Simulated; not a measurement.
# Two states of MgB2Ru2

```yaml
crystal:
  lattice:
    - [3.67444, 0.00000, 0.00000]
    - [1.84450, -4.53758, 0.00000]
    - [0.00000, 0.00000, 19.42528]
  atoms:
    - { symbol: Mg, position: [0.84630, 0.28976, 0.56243] }
    - { symbol: Ru, position: [0.72978, 0.55212, 0.43757] }
    - { symbol: Ru, position: [0.14989, 0.70226, 0.52797] }
    - { symbol: B, position: [0.30221, 0.36711, 0.45602] }
    - { symbol: B, position: [0.57047, 0.87150, 0.50518] }
```

Single point with r2SCAN, dipole correction along c. Cutoff 500 eV, PAW datasets, 5×4×1 (shifted by 0, 0.5, 0 steps) k mesh, fermi-dirac filling (width 0.0111 eV).

State A: Ru2 up (collinear spin). State B: no moments (collinear spin).

Question: Which state is lower, and how do they differ?

Answer: State A is lower by 2.7 meV an atom at zero smearing. So small a gap isn't resolved on this mesh where a state is a metal.

```tsv
state	free energy (meV/atom)	largest moment in a small sphere (μB)	net moment (μB/cell)	gap on mesh (eV)	pressure (GPa)	largest force (eV/Å)
A	0.0	0.33	0.60	metal	-0.5	2.07
B	2.7	0.00	0.00	metal	-0.6	2.04
```

Origin: a slab in vacuum, so it need not be a known compound. Caveats: the exchange-correlation potential is rough where the density is thin; the k mesh is coarse if the cell is a metal; atoms or cell far from equilibrium; stress is the mean over slab and vacuum.

Run times: of two timed runs behind this (inputs of 5 atoms), the shorter took 2.2 min of wall time and the longer 2.8 min, on one thread (processor not recorded). The program was a development build.
